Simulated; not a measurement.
# CoN, rocksalt type: two electronic states of one cell

Aim: solve CoN, rocksalt type (a borrowed structure type, volume estimated) from each of its saved states, at one geometry and mesh, and see which is lowest and how they differ.

All numbers below are computed with an electronic-structure code (DFT, PBE, with U_eff = 6.87 eV on Co d, plane waves, PAW).

### 1 The structure

It takes space group Fm-3m (No. 225, cubic). The conventional cell has a = 4.166 Å, b = 4.166 Å, c = 4.166 Å, α = 90.00°, β = 90.00°, γ = 90.00°. Co (site symmetry m-3m) has 6 N at 2.08 Å as nearest neighbours. N (site symmetry m-3m) has 6 Co at 2.08 Å as nearest neighbours.

Its coordinates follow in the input file.

The states: A, Co1 down, Co2 down, N3 up, N4 up (collinear spin); B, Co1 up, Co2 down (collinear spin). Each run reads its own saved solution as saved_state.

### 2 Run from state A

The input, input.yaml:

```yaml
crystal:
  lattice:
    - [4.1660591, 2.08302955, 2.08302955]
    - [2.08302955, 4.1660591, 2.08302955]
    - [2.08302955, 2.08302955, 4.1660591]
  atoms:
    - { symbol: Co, position: [0.0, 0.0, 0.0], spin: 2.8 }
    - { symbol: Co, position: [0.5, 0.5, 0.5], spin: -2.8 }
    - { symbol: "N", position: [0.25, 0.25, 0.25] }
    - { symbol: "N", position: [0.75, 0.75, 0.75] }
  symmetry: { detect: false, time_reversal: true }
kpoints:
  mp_grid: { grid: [7, 7, 7], shift: [0, 0, 0] }
  band_path:
    path:
      - [0.0, 0.0, 0.0]
      - [0.5, 1.0, 0.5]
      - [0.875, 1.25, 0.875]
      - [1.125, 1.125, 0.75]
      - [0.0, 0.0, 0.0]
      - [1.0, 1.0, 1.0]
      - [1.0, 1.25, 0.75]
      - [0.5, 1.0, 0.5]
    npoints: 8
magnetization:
  spin_polarized: true
scf:
  occupations: { method: fermi_dirac, width: 0.0894 }
  lower_state_search: "off"
  max_iter: 200
hamiltonian:
  pseudopotentials: { kind: paw }
  xc: pbe
  hubbard:
    projectors: all-electron-ortho-atomic
    sites: [{ species: Co, l: d, u_eff: 6.87 }]
basis:
  ecutwfc: 420
  fft_grid_basis: typed
output:
  forces: true
  stress: true
  eigenvalues: true
  bader: true
  populations: true
  elf: true
  write_potential: true
  volumetric_format: npy
  dos:
    e_range: [-12, 8]
    de: 0.05
    projected: { site_lists: { Co: [Co], "N": ["N"] } }
checkpoint:
  read: saved_state
```

Log:

```text
Warning: checkpoint.read: basis.xc_grid differs: saved 1, current 2 (points along each axis for each point of the dense box; where the key is left out runs that use forces, runs that use the stress, dielectric runs by a finite field, finite-displacement phonons, runs of phonons.displacement_patterns under a GGA or a meta-GGA, phonons by method: dfpt, dielectric runs by the response, runs on support functions, runs on PAW files under a meta-GGA or a hybrid on one, runs at kind: all_electron or under a hybrid on a GGA, runs under a text's formulas of a gradient, and runs on PAW files that evaluate rPW86 or Becke's exchange or LYP's correlation can take a finer level, which can go by the root key accuracy; a number is taken as typed: the saved number, typed, holds this deck to the state's level, where the deck is accepted there); the SCF iterates at this deck's level from the saved density; a trajectory continued from that state goes on on another energy surface; basis.xc_grid: 1, typed and accepted, keeps it on the saved one
Warning: RAYON_NUM_THREADS=1 ignored (pool sized by the plan → 1); use --threads N
Co: projections on atomic orbitals take those of the free atom [Ne] 3s2 3p6 3d7 4s2, of charge +0.00 (hamiltonian.pseudopotentials.projection_atoms); the dataset's partial waves leave at most 1.4e-6 of an orbital's norm unspanned inside its sphere
N: projections on atomic orbitals take those of the free atom [He] 2s2 2p3, of charge +0.00 (hamiltonian.pseudopotentials.projection_atoms); the dataset's partial waves leave at most 9.3e-9 of an orbital's norm unspanned inside its sphere
Engine: dft, aarch64-unknown-linux-gnu
Pseudopotentials: kind: paw
Pseudopotential: Co, paw, valence charge 17, recommended cutoff 420 eV (normal), Co.paw
Pseudopotential: N, paw, valence charge 5, recommended cutoff 420 eV (normal), N.paw
Functional definition: PBE
  parameter kappa = 0.804
  parameter beta = 0.06672455060314922
  exchange = pbe_x(kappa = kappa, mu = beta*pi^2/3)
  correlation = pbe_c(beta = beta)
Crystal: 4 atoms, lattice volume = 36.153 Å³
Basis set: ecut = 420 eV, 683 PW (Γ), exchange–correlation on 72×72×72 points (8 copies of the dense FFT grid, shifted against one another)
Bands: 30, of which v1, the nominal top of the filled ones, is band 22 counted from 1 (21 counted from 0)
Symmetry: 1 space group operations
k-points: 172 of 343 (time reversal used)
Non-local potential: Co, projectors of the file, l = 0: 3, l = 1: 2, l = 2: 3, l = 3: 1
Non-local potential: N, projectors of the file, l = 0: 2, l = 1: 2, l = 2: 1
PAW form: soft (Blöchl's): semilocal exchange-correlation on the pseudo side does not see the compensation charge
PAW one-centre angular grid: Co, 590 points (default); XC on 64 Gauss nodes
PAW one-centre angular grid: N, 110 points (default); XC on 64 Gauss nodes
Initial density: read from a saved state, or passed on in memory by an earlier SCF of this step, an earlier step, the calling program or the single point that the run made first
Starting moments: Σ|m| = 5.6 μB on 2 of 4 sites; this step starts from the density that it was given
Initial wavefunctions: pseudopotential atomic-orbital guess
Functional: x = pbe(κ = 0.804, μ = 0.2195149727645171), c = pbe(β = 0.06672455060314922)
iter 1 solved again at ethr=6.61e-5 eV; its pass at ethr=3.10e-3 eV (dr2=2.91e-2 eV) is discarded
SCF iter   1: F=—  HF=-11009.932950 eV  |F-HF|=—  |Δ(HF+E_count)|=         —  Δρ=5.73e-2 (↑5.73e-2 ↓4.17e-2)  dr2=2.90e-2  dr2_m=7.24e-1  M=-4.000 μB ∫|m|=5.857 μB  β_m=0.30  ethr=6.61e-5  ⟨swp⟩=1.4  Hψ=49635  notcnv=0
preconditioner: auto → Kerker (q_TF=auto, 2.819 Å⁻¹)  [metal: Δε(μ)=0.006 eV  Ē_g=12.916 eV  σ=0.089 eV  W_gap=0.02  n_scr=16 (ndim 8)  ℏωp=32.7 eV  f_vac=0.001  D(μ)=1.25/eV (n_scr^D=8)]
spin=Collinear: Kerker preconditioning applied to the charge; magnetization (m = ρ↑ − ρ↓) channel mixes plain (no charge-response kernel on spin).
SCF iter   2: F=—  HF=-11010.759478 eV  |F-HF|=—  |Δ(HF+E_count)|=   8.27e-1  Δρ=4.04e-2 (↑4.04e-2 ↓2.92e-2)  dr2=1.41e-2  dr2_m=3.57e-1  M=-4.000 μB ∫|m|=5.866 μB  β_m=0.65  ethr=6.60e-5  ⟨swp⟩=2.1  Hψ=17912  notcnv=0
SCF iter   3: F=—  HF=-11012.105890 eV  |F-HF|=—  |Δ(HF+E_count)|=    1.35e0  Δρ=3.04e-3 (↑3.04e-3 ↓2.65e-3)  dr2=7.13e-3  dr2_m=2.82e-4  M=-4.000 μB ∫|m|=5.877 μB  β_m=0.52  ethr=3.21e-5  ⟨swp⟩=2.6  Hψ=24040  notcnv=0  defer=11
SCF iter   4: F=—  HF=-11012.105352 eV  |F-HF|=—  |Δ(HF+E_count)|=   5.38e-4  Δρ=1.16e-3 (↑1.02e-3 ↓1.16e-3)  dr2=4.98e-4  dr2_m=1.97e-4  M=-4.000 μB ∫|m|=5.880 μB  β_m=0.76  ethr=1.62e-5  ⟨swp⟩=2.1  Hψ=15228  notcnv=0  defer=18
SCF iter   5: F=—  HF=-11012.106158 eV  |F-HF|=—  |Δ(HF+E_count)|=   8.05e-4  Δρ=4.16e-4 (↑4.16e-4 ↓3.48e-4)  dr2=4.20e-5  dr2_m=2.96e-5  M=-4.000 μB ∫|m|=5.882 μB  β_m=0.86  ethr=1.13e-6  ⟨swp⟩=2.0  Hψ=15095  notcnv=0  defer=18
SCF iter   6: F=—  HF=-11012.106267 eV  |F-HF|=—  |Δ(HF+E_count)|=   1.10e-4  Δρ=1.63e-4 (↑1.16e-4 ↓1.63e-4)  dr2=8.67e-6  dr2_m=2.42e-6  M=-4.000 μB ∫|m|=5.884 μB  β_m=0.89  ethr=9.55e-8  ⟨swp⟩=2.0  Hψ=17000  notcnv=0  defer=19
SCF iter   7: F=—  HF=-11012.106271 eV  |F-HF|=—  |Δ(HF+E_count)|=   3.87e-6  Δρ=6.07e-5 (↑5.03e-5 ↓6.07e-5)  dr2=2.13e-6  dr2_m=1.90e-7  M=-4.000 μB ∫|m|=5.884 μB  β_m=0.94  ethr=1.97e-8  ⟨swp⟩=2.0  Hψ=17447  notcnv=0  defer=19
SCF iter   8: F=—  HF=-11012.106272 eV  |F-HF|=—  |Δ(HF+E_count)|=   1.02e-6  Δρ=6.57e-5 (↑4.76e-5 ↓6.57e-5)  dr2=2.44e-6  dr2_m=8.06e-8  M=-4.000 μB ∫|m|=5.884 μB  β_m=0.72  ethr=4.83e-9  ⟨swp⟩=2.0  Hψ=17798  notcnv=0  defer=19
SCF iter   9: F=—  HF=-11012.106272 eV  |F-HF|=—  |Δ(HF+E_count)|=   4.70e-7  Δρ=1.81e-5 (↑1.81e-5 ↓9.08e-6)  dr2=8.02e-8  dr2_m=2.36e-8  M=-4.000 μB ∫|m|=5.884 μB  β_m=0.86  ethr=2.27e-10  ⟨swp⟩=6.7  Hψ=64453  notcnv=0
iter 10 met the thresholds in force, and the SCF goes on: an eigenvalue changes by 1.47 meV, over its tolerance of 0.50 meV (output.eigenvalues, Limitations)
SCF iter  10: F=-11012.106272 eV  HF=-11012.106272 eV  |F-HF|=3.34e-8  |Δ(HF+E_count)|=   2.16e-7  Δρ=1.02e-5 (↑1.02e-5 ↓9.34e-6)  dr2=6.45e-8  dr2_m=7.52e-9  M=-4.000 μB ∫|m|=5.884 μB  β_m=0.93  ethr=1.82e-10  ⟨swp⟩=7.5  Hψ=59527  notcnv=0
SCF iter  11: F=-11012.106272 eV  HF=-11012.106272 eV  |F-HF|=1.01e-9  |Δ(HF+E_count)|=   6.40e-8  Δρ=4.84e-6 (↑4.84e-6 ↓3.77e-6)  dr2=1.22e-8  dr2_m=8.10e-10  M=-4.000 μB ∫|m|=5.884 μB  ethr=1.47e-10  ⟨swp⟩=5.2  Hψ=57777  notcnv=0
WARN: the starting moments were not kept: 1 of 2 ended reversed and 1 kept their direction, counting a site from 0.1 of the cell's largest site moment. The largest reversed, site 0 (counted from 0, in the order of the report's site_moments_mub), started with +2.8 μB and closes at -2.3e0 μB in its sphere. The starting moments cancel, and the net magnetisation is 4.1e0 μB in size, over 0.1 of its absolute magnetisation of 5.8e0 μB. The SCF closed on another magnetic arrangement than the starting moments describe; that does not show which of the two is lower. This SCF took its magnetisation from a saved state (the deck's checkpoint.read, a session's seed or a resume), or from the single point or search that the run made first, and not from the starting moments. Where the run's atoms have moved since that state, how it is taken is a key of its own (checkpoint.density_extrapolation: follow_atoms, where typed, takes the whole of its magnetisation to them with its atoms, but for some exceptions; the density_extrapolation keyword of a session's seed is the same key). To be rid of a resumed run's state, run its deck in a fresh run directory. To be rid of the state of a single point that the run made first, give starting moments in the input or, where a deck that gives them still makes one, type scf.lower_state_search: off. To try another start, run it without that state.
SCF 1 converged in 11 iterations: F = -11012.106272 eV  dr2 = 1.22e-8
NSCF: frozen V_eff on 57 k-points
SCF converged after 11 iterations
an eigenvalue changed by more than its tolerance at an iteration that met the thresholds in force, so the SCF went on 1 time: the last check found none over its tolerance
Magnetization: -4.0001 μB (20.0000 up, 24.0000 down)
Absolute magnetization: 5.8811 μB (∫|ρ↑−ρ↓|, with the PAW one-centre terms)
Spin contamination: 0.8189 ħ² per cell (⟨S²⟩ above its minimum at these occupations)
Per-site moments (μB) at R_I (Å): [(-2.3276066558193023, 0.859249689375), (-2.3245264146421047, 0.859249689375), (0.42320877297702797, 0.859249689375), (0.42320899893415054, 0.859249689375)]
Free energy (F): -11012.106272 eV
Harris-Foulkes:  -11012.106272 eV  (|F-HF|=1.01e-9)
Internal energy: -11012.074830 eV  (E = F + TS)
E sigma→0 (E₀):  -11012.090551 eV
Entropy (-TS):   -0.031442 eV (-7.861 meV/atom)
Fermi energy:    14.883674 eV
--- Per-component energies (eV) ---
  E_band       = -602.173960
  E_kinetic    = 1149.436048
  E_local      = -6532.694529  (includes V_loc(G=0)·N_el)
  E_nonlocal   = 1012.072007
  E_hartree    = 2689.563573
  E_xc         = -433.097432
  E_vxc        = -556.333518  (∫ρ·V_xc dr)
  E_hubbard    = 3.492012  (on-site DFT+U / exact-exchange correction)
  E_vhub       = -42.762723  (the Hubbard potential's part of the band-sum identity)
  E_paw        = -3284.507441  (= ΣΔE_a)
  E_vpaw       = -1011.011243  (= ΣTr[D̂ρ^β])
  E_aug_tail   = 0.000459  (compensation charges beyond the density's cutoff)
  E_ewald      = -5616.339527
  E_smearing   = -0.031442  (= −TS)
  E_closure    = -0.000000  (closes the sum)
  Σ components = -11012.106272   (vs F -11012.106272, Δ=0.00e0)
--- Forces (eV/Å), atoms counted from 1 ---
  atom   1  Co    -0.00000111    -0.00000111    -0.00000112
  atom   2  Co     0.00000109     0.00000108     0.00000111
  atom   3  N      0.01387150     0.01393545     0.08044359
  atom   4  N     -0.01387150    -0.01393546    -0.08044359
  max |Σ_I F_I| component: 3.00e-8 eV/Å
--- Stress (GPa, compression-positive) ---
       16.635576      -0.262643       0.280833
       -0.262727      16.636626       0.281569
        0.280924       0.281346      17.213094
  P = ⅓ Tr σ = 16.8284 GPa (168.284 kbar)
--- Band table (eV; the first three rows and the last of 344) ---
  k-point 0 ↑: bands = ["-79.1185", "-79.1092", "-42.6537", "-42.6282", "-42.3413", "-42.3260", "-42.2945", "-42.2751", "-1.7425", "0.7457", "7.1254", "9.6555", "10.3814", "10.4151", "11.3943", "11.9297", "12.8760", "14.2230", "14.2408", "14.2596", "16.9922", "17.0324", "17.6495", "18.1739", "20.1544", "20.3143", "20.8134", "22.1757", "28.4438", "29.1834"]
  k-point 1 ↑: bands = ["-79.1177", "-79.1089", "-42.6536", "-42.6337", "-42.3434", "-42.3342", "-42.2952", "-42.2772", "-1.4191", "0.8235", "7.5256", "9.7998", "10.0281", "10.4879", "11.3191", "11.6865", "12.6352", "12.9312", "13.8041", "14.0888", "17.3036", "17.8134", "17.9250", "18.1489", "19.4843", "19.9507", "21.8587", "23.4555", "27.6241", "28.5024"]
  k-point 2 ↑: bands = ["-79.1155", "-79.1077", "-42.6593", "-42.6398", "-42.3525", "-42.3481", "-42.2962", "-42.2819", "-0.5571", "1.0051", "8.5094", "9.0285", "10.0219", "10.4021", "10.8470", "11.4741", "11.6951", "12.1239", "12.9616", "13.7714", "17.8668", "18.1011", "18.1928", "18.5463", "19.0333", "19.5124", "23.7247", "25.0447", "26.7774", "27.5809"]
  k-point 171 ↓: bands = ["-82.0713", "-82.0673", "-45.9201", "-45.9116", "-45.1234", "-45.0922", "-44.9727", "-44.9459", "0.5662", "1.1354", "6.7192", "7.1698", "7.4495", "7.5958", "7.7492", "8.4229", "8.7927", "9.0155", "9.6056", "9.6364", "11.7286", "12.2870", "14.1619", "14.1904", "14.4538", "15.9436", "23.7749", "24.2063", "26.3769", "26.8102"]
Occupation matrices written to <dir>
--- Löwdin populations: 4 sites ---
  site symbol       q [e]    m [muB]
     0     Co     15.8075    -2.4695
     1     Co     15.8141    -2.4657
     2      N      6.0786     0.4807
     3      N      6.0786     0.4807
  spilling = 0.005025 (of n_electrons = 44.000000)
--- Bader charges: 4 sites ---
  site symbol  charge [e]  shift [e]    m [muB]
     0     Co      1.2561     0.0030    -2.4513
     1     Co      1.2499     0.0030    -2.4486
     2      N     -1.2530     0.0030     0.4499
     3      N     -1.2530     0.0030     0.4499
  estimated error of the sums over rays = 4.2e-4 e
```

Run time: 2.1 min. Hardware: 1 thread of an Arm CPU, shared host; peak memory 0.73 GiB.

### 3 State A: levels and charges

Counts of states in windows (eV from the Fermi level; tetrahedra), total and projected:

| from | to | total | up | down | Co d | N p |
| --- | --- | --- | --- | --- | --- | --- |
| -8.0 | -7.0 | 3.58 | 0.36 | 3.22 | 2.78 | 0.68 |
| -7.0 | -6.0 | 3.90 | 1.05 | 2.85 | 2.95 | 0.81 |
| -6.0 | -5.0 | 4.00 | 1.49 | 2.51 | 3.25 | 0.62 |
| -5.0 | -4.0 | 1.91 | 1.42 | 0.49 | 1.35 | 0.47 |
| -4.0 | -3.0 | 2.52 | 1.79 | 0.73 | 1.17 | 1.17 |
| -3.0 | -2.0 | 3.39 | 2.25 | 1.15 | 1.20 | 1.91 |
| -2.0 | -1.0 | 2.47 | 1.45 | 1.02 | 0.65 | 1.67 |
| -1.0 | 0.0 | 1.26 | 0.19 | 1.07 | 0.17 | 1.01 |
| 0.0 | 1.0 | 1.10 | 0.00 | 1.10 | 0.14 | 0.90 |
| 1.0 | 2.0 | 0.92 | 0.00 | 0.92 | 0.13 | 0.76 |
| 2.0 | 3.0 | 0.83 | 0.82 | 0.00 | 0.77 | 0.04 |
| 3.0 | 4.0 | 3.28 | 3.28 | 0.00 | 2.92 | 0.21 |
| 4.0 | 5.0 | 1.65 | 1.65 | 0.00 | 1.19 | 0.36 |

Gathered by element (positive charge: electrons given up): Löwdin charges also hold the electrons that the projection spills.

| element | atoms | Bader charge (e) | Bader volume (Å³) | Löwdin charge (e) | Bader moment, size (μB) |
| --- | --- | --- | --- | --- | --- |
| Co | 2 | +1.25 to +1.26 | 8.1 | +1.19 | 2.45 |
| N | 2 | -1.25 | 10.0 | -1.08 | 0.45 |

Löwdin charges rest on a small set of atomic orbitals that misses 0.5 % of the electrons, so they need not add up to the cell's charge and can differ from Bader's even in sign.

Eigenvalues of the corrected shells' occupation matrices:

```
atom  shell  spin               eigenvalues
 Co1      d    up  0.05 0.18 0.18 0.99 0.99
 Co1      d  down  0.93 0.93 0.99 0.99 1.00
 Co2      d    up  0.05 0.18 0.18 0.99 0.99
 Co2      d  down  0.93 0.93 0.99 0.99 1.00
```

The main site moments: Co1 down, Co2 down, N3 up, N4 up.

(Part 1 of 2 ends here.)
